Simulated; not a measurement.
Here are 2 structures of NiOTe, each relaxed with r2SCAN. No spin polarisation and no zero-point or thermal terms; whether a cell exists isn't addressed.

- Janus 1T monolayer: in-plane lattice: a = 3.197 Å, b = 3.197 Å, γ = 120.0°; thickness between the outer nuclei 2.48 Å. Ni is surrounded by 3 O at 1.97 Å and 3 Te at 2.59 Å; O is surrounded by 3 Ni at 1.97 Å; Te is surrounded by 3 Ni at 2.59 Å and 6 Te at 3.20 Å.
- Janus 2H monolayer (coordination lost): the sheet's in-plane cell has a = 3.111 Å, b = 3.111 Å (γ = 120.0°), and its outermost atoms lie 3.69 Å apart along the normal. Ni has 3 O at 1.80 Å; O has 3 Ni at 1.80 Å; Te has 6 Te at 3.11 Å.

(1) Which is lowest in energy with r2SCAN, and by how much?

(2) Does the order change among the functionals that relaxed these cells?

(3) What gaps does r2SCAN give on these cells?

(4) What gaps does PBE give on these cells?

## Answers

(1) Among these cells the lowest with r2SCAN is Janus 1T monolayer, 45 meV an atom below the next, Janus 2H monolayer (coordination lost). Other structures, not computed here, could lie lower.

(2) Not for the lowest cell. PBE agrees on the lowest cell. PBE: Janus 1T monolayer 0, Janus 2H monolayer (coordination lost) 21 meV an atom.

(3) Janus 1T monolayer: none (overlap 1.18); Janus 2H monolayer (coordination lost): none (overlap 2.35) (eV; d direct, i indirect).

(4) Janus 1T monolayer: none (overlap 0.99); Janus 2H monolayer (coordination lost): none (overlap 2.28) (eV; d direct, i indirect).

No spin-orbit coupling is included; it can move band edges with weight on the heavy atoms by tenths of an eV.

Where bands overlap the cell is a metal at that level, and these k meshes limit energies, forces and stress.

For some runs the program warns that the potential is rough where the density is thin, which bears on empty states near the vacuum.

Wall-clock times with 3 atoms in the input: PBE band structure (2 runs), 6.2 to 6.3 s each; r2SCAN single point (2 runs), 11 s each; PBE relaxation (2 runs), 61 to 64 s each; r2SCAN relaxation (2 runs), 49 to 98 s each. They ran on 4 threads of Arm Neoverse V2 or Intel Xeon Platinum 8259CL (Skylake/Cascade Lake). Launch command: `dft run input.yaml --threads 4 --pin off --max-ram 5529MiB --backend cpu --events-out ev --progress --plain --runs-dir out`. This isn't a like-for-like benchmark. The hosts were shared, so the times are rough. The program was a development build.
